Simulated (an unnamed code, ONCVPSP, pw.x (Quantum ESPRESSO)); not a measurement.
W: does the ONCV potential hold in the solid?

ONCVPSP 4.0.1.1 (patched build) input, shortened (lines: element, Z, core and valence counts, functional; n l f; lmax; l rc ep ncon nbas qcut; lloc lpopt rc5 dvloc0; l nproj debl; icmod fcfact rcfact), PBE, scalar-relativistic:

```
  W 74.00   10    4        4      upf
    1    0    2.00
    2    0    2.00
    2    1    6.00
    3    0    2.00
    3    1    6.00
    3    2   10.00
    4    0    2.00
    4    1    6.00
    4    2   10.00
    4    3   14.00
    5    0    2.00
    5    1    6.00
    5    2    4.00
    6    0    2.00
    2
    0    1.50    0.00    4    8    6.70
    1    1.50    0.00    4    7    8.00
    2    2.65    0.00    3    7    5.70
    4    3    1.20    4.00
    0    2    1.20
    1    3    2.50
    2    2    1.70
    3    4.00    1.75
```

Crystal test: bcc W in pw.x 7.5, no spin, 14³ k-points, Fermi–Dirac smearing 0.01 Ry, cutoffs 110/440 Ry. The reference is all-electron LAPW (unnamed code) with the same functional, mesh and smearing; V0 and B0 come from Birch–Murnaghan fits to the pressures at five volumes. Errors are pseudo minus all-electron; Δ is the rms difference of the E(V) curves that follow from these fits, minima aligned, over ±6 % about the mean V0. Mesh and smearing are coarse, so the numbers serve the comparison and aren't converged zero-temperature values; the lattice is a test structure that the element need not adopt.

All-electron: a0 = 3.184 Å (V0 = 16.15 Å³/atom), B0 = 300.6 GPa.

How far does the potential miss the all-electron equation of state?

mean pressure error (GPa): -3.07; a0 (Å): 3.174; a0 error (%): -0.34; B0 error (%): -0.6; Δ (meV/atom): 10.9.

```json
{"V (Å³/atom)": "15.323", "P all-electron (GPa)": "17.51", "P pseudo (GPa)": "13.67"}
{"V (Å³/atom)": "15.727", "P all-electron (GPa)": "8.35", "P pseudo (GPa)": "4.96"}
{"V (Å³/atom)": "16.130", "P all-electron (GPa)": "0.30", "P pseudo (GPa)": "-2.71"}
{"V (Å³/atom)": "16.533", "P all-electron (GPa)": "-6.79", "P pseudo (GPa)": "-9.48"}
{"V (Å³/atom)": "16.936", "P all-electron (GPa)": "-13.02", "P pseudo (GPa)": "-15.43"}
```

At the middle volume, how do free energy and pressure move when the wave cutoff is lowered (ecutrho kept at four times it)?

| cutoff (Ry) | shift of F (meV/atom) | shift of P (GPa) |
| --- | --- | --- |
| 50 | +229.6 | -15.10 |
| 66 | +8.7 | -0.34 |
| 88 | +3.4 | -0.10 |

The run at the middle volume (104 k-points, 7 iterations) took about 20 s on one core of a shared host (Intel(R) Xeon(R) 6975P-C, 192 threads, 1512 GiB, load 72).
